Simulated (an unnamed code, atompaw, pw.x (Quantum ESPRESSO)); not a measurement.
# lithium (Li): does the PAW (atompaw) potential hold in the solid?

* Element: lithium (Li)
* Generator: atompaw 4.2.0.5
* Type: PAW
* Functional: PBEsol
* Relativity: scalar-relativistic
* Frozen core: [He]
* Valence charge: 1
* Reference configuration: 2s1 2p0
* Partial waves: 2s (bound): rc 3.00 bohr; 2s channel at 0.15 Ry: rc 3.00 bohr; 2p (bound, empty): rc 3.00 bohr; 2p channel at 0.45 Ry: rc 3.00 bohr
* Local potential: bessel scheme, radius 2.25 bohr
* Core correction: smooth core density matched at 2.70 bohr
* Augmentation charge: besselshape compensation charge, radius 2.55 bohr; PAW radius 3.00 bohr; waves and projectors: custom polynom vanderbiltortho

Atomic tests: cutoffs needed: 6 Ry and 6 Ry (the cutoffs (Ry, on a coarse ladder) from which the occupation-weighted sum of valence levels, in a spherical-Bessel basis at the reference potential, stays within 10 and 1 mRy of its value at 400 Ry); ghost test: no extra level below or beside the all-electron valence levels (s, p, d, f tested) (spherical-Bessel basis up to 400 Ry, 20 bohr box); lowest eigenvalue of the overlap operator: 0.38 (s channel).

Crystal test: diamond Li in pw.x 7.5, no spin, 8³ k-points, Fermi–Dirac smearing 0.01 Ry, cutoffs 40/400 Ry. The reference is all-electron LAPW (unnamed code) with the same functional, mesh and smearing; V0 and B0 come from Birch–Murnaghan fits to the pressures at five volumes. Errors are pseudo minus all-electron; Δ is the rms difference of the E(V) curves that follow from these fits, minima aligned, over ±6 % about the mean V0. Mesh and smearing are coarse, so the numbers serve the comparison and aren't converged zero-temperature values; the lattice is a test structure that the element need not adopt.

```json
{"V (Å³/atom)": "24.641", "P all-electron (GPa)": "0.28", "P pseudo (GPa)": "0.34"}
{"V (Å³/atom)": "25.290", "P all-electron (GPa)": "0.13", "P pseudo (GPa)": "0.18"}
{"V (Å³/atom)": "25.938", "P all-electron (GPa)": "-0.02", "P pseudo (GPa)": "0.03"}
{"V (Å³/atom)": "26.586", "P all-electron (GPa)": "-0.14", "P pseudo (GPa)": "-0.10"}
{"V (Å³/atom)": "27.235", "P all-electron (GPa)": "-0.26", "P pseudo (GPa)": "-0.22"}
```

All-electron: a0 = 5.914 Å (V0 = 25.86 Å³/atom), B0 = 5.4 GPa.

Pseudopotential: mean pressure error (GPa): +0.05; a0 (Å): 5.933; a0 error (%): +0.31; B0 error (%): +0.6; Δ (meV/atom): 0.3. The largest radius (3.00 bohr) exceeds half the bond length (2.42 bohr), so the spheres overlap, which is one possible source of error among others.

**Question.** At the middle volume, how do free energy and pressure move when the wave cutoff is lowered (ecutrho held at 400 Ry)?

**Answer.**

| cutoff (Ry) | shift of F (meV/atom) | shift of P (GPa) |
| --- | --- | --- |
| 18 | +0.0 | -0.00 |
| 24 | +0.0 | +0.00 |
| 32 | +0.0 | +0.00 |

Input at the middle volume:

```
&control
  calculation='scf', prefix='x', pseudo_dir='./', outdir='./tmp', tstress=.true., disk_io='none'
/
&system
  ibrav=0, nat=2, ntyp=1, ecutwfc=40, ecutrho=400, nbnd=8,
  occupations='smearing', smearing='fd', degauss=0.01
/
&electrons
  conv_thr=1e-09, mixing_beta=0.4, electron_maxstep=70
/
ATOMIC_SPECIES
Li 1.0 Li.UPF
CELL_PARAMETERS angstrom
  0.00000000 2.96013939 2.96013939
  2.96013939 0.00000000 2.96013939
  2.96013939 2.96013939 0.00000000
ATOMIC_POSITIONS crystal
Li 0.0000 0.0000 0.0000
Li 0.2500 0.2500 0.2500
K_POINTS automatic
8 8 8 0 0 0
```

```bash
pw.x < Li.scf.in > Li.scf.out
```

Lines of the output:

```
Message from routine setup:
     using ibrav=0 with symmetry is DISCOURAGED, use correct ibrav instead
     lattice parameter (alat)  =       7.9109  a.u.
     unit-cell volume          =     350.0766 (a.u.)^3
     number of electrons       =         2.00
     number of Kohn-Sham states=            8
     kinetic-energy cutoff     =      40.0000  Ry
     charge density cutoff     =     400.0000  Ry
     scf convergence threshold =      1.0E-09
     Exchange-correlation= SLA PW PSX PSC
     number of k points=    29  Fermi-Dirac smearing, width (Ry)=  0.0100
     iteration #  1     ecut=    40.00 Ry     beta= 0.40
     total energy              =      -7.33147218 Ry
     estimated scf accuracy    <       0.00047415 Ry
     iteration #  2     ecut=    40.00 Ry     beta= 0.40
     total energy              =      -7.33110614 Ry
     estimated scf accuracy    <       0.00022128 Ry
     iteration #  3     ecut=    40.00 Ry     beta= 0.40
     total energy              =      -7.33112762 Ry
     estimated scf accuracy    <       0.00000595 Ry
     iteration #  4     ecut=    40.00 Ry     beta= 0.40
     total energy              =      -7.33112963 Ry
     estimated scf accuracy    <       0.00000104 Ry
     iteration #  5     ecut=    40.00 Ry     beta= 0.40
     total energy              =      -7.33112967 Ry
     estimated scf accuracy    <          3.8E-09 Ry
     iteration #  6     ecut=    40.00 Ry     beta= 0.40
     the Fermi energy is     0.0654 ev
!    total energy              =      -7.33112965 Ry
     estimated scf accuracy    <          9.1E-10 Ry
     smearing contrib. (-TS)   =      -0.00358760 Ry
     convergence has been achieved in   6 iterations
          total   stress  (Ry/bohr**3)                   (kbar)     P=        0.35
     Message from routine punch:
     Nothing written, as per user request (disk_io='none')
```

The run at the middle volume (29 k-points, 6 iterations) took about 4.6 s on one core of a shared host (Intel(R) Xeon(R) 6975P-C, 192 threads, 1512 GiB, load 74).
